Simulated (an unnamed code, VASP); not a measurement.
# RbBr in VASP and in the unnamed code

INCAR

```
PREC     = Accurate       # precision mode
ENCUT    = 600            # plane-wave cutoff, eV
EDIFF    = 1E-6           # SCF threshold, eV
ISMEAR   = -1             # smearing method
SIGMA    = 0.05           # smearing width, eV
LREAL    = F              # projectors in reciprocal space
LASPH    = T              # aspherical terms in the spheres
NELM     = 60             # most SCF steps
ALGO     = Normal         # electronic algorithm
ISIF     = 3              # what is computed and relaxed
LWAVE    = F              # write WAVECAR
LCHARG   = F              # write CHGCAR
GGA      = PE             # functional
IBRION   = 2              # ionic algorithm
NSW      = 100            # ionic steps
EDIFFG   = -0.005         # ionic threshold
```

Contents of KPOINTS:

```
Automatic mesh
0
Gamma
  9 9 9
```

Contents of POSCAR:

```
RbBr
1.0
    0.0000000000      3.0871072875      3.0871072875
    3.0871072875      0.0000000000      3.0871072875
    3.0871072875      3.0871072875      0.0000000000
Rb Br
1 1
Direct
    0.0000000000      0.0000000000      0.0000000000
    0.5000000000      0.5000000000      0.5000000000
```

Input for the unnamed code:

```yaml
crystal:
  lattice:
    - [0.0, 3.0871072875, 3.0871072875]
    - [3.0871072875, 0.0, 3.0871072875]
    - [3.0871072875, 3.0871072875, 0.0]
  atoms:
    - { symbol: Rb, position: [0.0, 0.0, 0.0] }
    - { symbol: Br, position: [0.5, 0.5, 0.5] }
kpoints:
  mp_grid: { grid: [9, 9, 9] }
scf:
  occupations: { method: fermi_dirac, width: 0.05 }
hamiltonian:
  xc: pbe
  pseudopotentials: { kind: paw }
output:
  forces: true
  stress: true
relax:
  f_tol: 0.005
  max_steps: 80
  cell: {}
```

Alike in both runs: task relaxation of cell and atoms; functional PBE; k mesh 9 × 9 × 9; occupations fermi-dirac, width 0.05 eV; no spin polarisation.

|  | VASP | unnamed code |
| --- | --- | --- |
| version | VASP 6.6.1 | unnamed code |
| potentials or method | VASP PAW PBE potentials, release 64 (Rb_sv, Br) | PAW with the unnamed code's default frozen-core files, scalar-relativistic |
| plane-wave cutoff (eV) | 600 | 420 |
| valence electrons in the cell | 16 | 16 |

```csv
,VASP,unnamed code,unnamed code less VASP
relaxed volume (Å³/atom),43.21,43.16,-0.053
relaxed cell length with the largest relative difference (Å),4.963,4.960,-0.0020
energy change over the relaxation (meV/atom),-353,-349,+4.6
```

Caveats: the volume moved by over 15 % (VASP). A k mesh can miss the band edges.

Run times:

- unnamed code: 9.6 s of wall time on 1 thread (processor not recorded), started by `dft run input.yaml --threads 1 --pin off --max-ram 2048MiB --backend cpu --events-out ev --progress --plain --runs-dir out`.

Each run was timed once on a shared host, so it is rough. The unnamed code's time covers its whole relaxation, of 8 steps. The unnamed code was a development build. These times show the scale of the cost.
